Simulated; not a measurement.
**EuS, relaxed from a wurtzite start to space group P6_3/mmc (read at 0.02 Å), explained**

The computed numbers are results of PBE, scalar-relativistic (collinear spin) in a plane-wave PAW code at 420 eV, 8×8×6 k-mesh, Gaussian smearing of 0.05 eV. The datasets are the program's generated set soft_2.

This is a trial structure: such lanthanide and actinide compounds mostly take the rock-salt structure.

The relaxed structure (symmetry read at 0.01 Å). The structure is hexagonal, space group P6_3/mmc (No. 194). The conventional cell has a = 4.950 Å, b = 4.950 Å, c = 5.832 Å, α = 90.00°, β = 90.00°, γ = 120.00°. Eu (site symmetry -6m2) is surrounded by 5 S at 2.86 to 2.92 Å. S (site symmetry -6m2) has 5 Eu at 2.86 to 2.92 Å as nearest neighbours. (Shells end 15 % past the nearest neighbour.)

Results at this level of theory:

* Volume: 30.94 Å³/atom
* Band gap: zero (metallic)
* Density of states at the Fermi level: about 0.2 states/(eV·atom)
* Magnetic state: ferromagnetic
* Site spin moments: Eu 6.75; S -0.06 μB
* Spin moment of the cell: 14.00 μB
* Bader charges: Eu 1.43; S -1.43 e
* f electrons (orthogonalised atomic orbitals): Eu 6.89
* Formation energy from the elements (0 K, uncorrected): -2.03 eV/atom
* Bulk modulus (Birch–Murnaghan): 39 GPa
* Pressure derivative B0′: 4.4

Formal charges Eu²⁺, S²⁻ leave Eu²⁺ with an open 4f⁷ shell. Exchange should fill one spin channel of a half-filled shell and leave an insulator, so a metal points to the functional or the structure. The run still finds no gap: within 0.1 eV of the Fermi level the projected states are 86 % Eu 4f.

**Question.** What moment should the f shell carry?

**Answer.** Hund's first rule gives Eu²⁺ with 7 f electrons 7 unpaired spins, a spin moment of 7 μB; the run has 6.75 μB on Eu (atomic spheres) and 6.89 f electrons on orthogonalised orbitals. The moment is close to the ion's, so in this run the shell is localised and nearly fully polarised.

Bader charges against formal ones: Eu +1.43 (+2), S −1.43 (−2). The cations give up 72 % of the formal charge; Bader charges stay under formal ones because the anions' density reaches into the cations' basins.

**Question.** How stiff is it, in energy terms?

**Answer.** B0·V0 = 39.1 GPa × 30.94 Å³ = 7.55 eV/atom sets the scale: near the minimum ΔE ≈ ½ B0 V0 x², with x = V/V0 − 1, and a pressure of 0.4 GPa squeezes the volume by about 1 %. At the ends of the curve: x = −5.5 % predicts 11.4 meV/atom and the run gives 12.7; x = +10.0 % predicts 37.7 meV/atom and the run gives 31.8. Compression costs more and expansion less than the parabola says, since the crystal stiffens as it shrinks; B0′ measures that.

Without a U or exact exchange the f states pile up at the Fermi level, so the metal found here may be the functional's error. These numbers lack spin–orbit coupling. Site moments are of spin, integrated over atomic spheres. The moments were started parallel, and the real magnetic order may be another.

Cost: 8 of the runs behind this (inputs of 4 atoms) took 25 to 55 s of wall time each (median 35 s), on 2 threads of Arm Neoverse V2. Launch command: `dft run input.yaml --threads 2 --pin off --max-ram 2662MiB --backend cpu --events-out ev --progress --plain --runs-dir out`. The hosts were shared, so the times are rough. The program was a development build.
